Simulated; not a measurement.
# What moves the pressure of MnSi?

```
CELL_PARAMETERS angstrom
0.00000 2.42250 2.42250
2.42250 0.00000 2.42250
2.42250 2.42250 0.00000
ATOMIC_POSITIONS crystal
Mn 0.00000 0.00000 0.00000
Si 0.50000 0.50000 0.50000
```

Atoms are numbered in the order listed.

The cell was built from the rocksalt type and relaxed in the same program, and has space group Fm-3m; it needn't be a known or the stable phase.

The magnetic state is the one reached from the start moments; no search over orders was made, so it needn't be the ground state.

Theory: DFT, PBE, all-electron LAPW, scalar-relativistic.

Numerical set-up: a Γ-centred 15×15×15 k mesh, Fermi–Dirac smearing of 0.05 eV, basis error target 1 meV/atom, spin-polarised from start moments Mn1 4 μB.

In this reference run the pressure is 0.1 GPa (positive in compression). Each change below is made alone, on the same k mesh, with fractional coordinates held unless an atom is moved; x, y and z are the Cartesian axes.

Task: Order the changes by the shift of the pressure, most negative first.
A. no spin polarisation
B. functional r2scan
C. functional lda
D. functional pbesol
E. atom 1 (Mn) moved by (0.0849, 0.0849, 0.0000) Å
F. z strained by -1 % at fixed volume

Result: A (-12.1 GPa), C (-10.6 GPa), D (-5.2 GPa), F (+0.1 GPa), E (+0.7 GPa), B (+5.8 GPa).

Run times: 7 timed runs behind this (inputs of 2 atoms) took 13 s to 6.1 min of wall time each (median 58 s), on one thread (processor not recorded). Launch command of the longest: `dft run input.yaml --threads 1 --pin off --max-ram 3072MiB --backend cpu --events-out ev --progress --plain --runs-dir out`. The program was a development build.
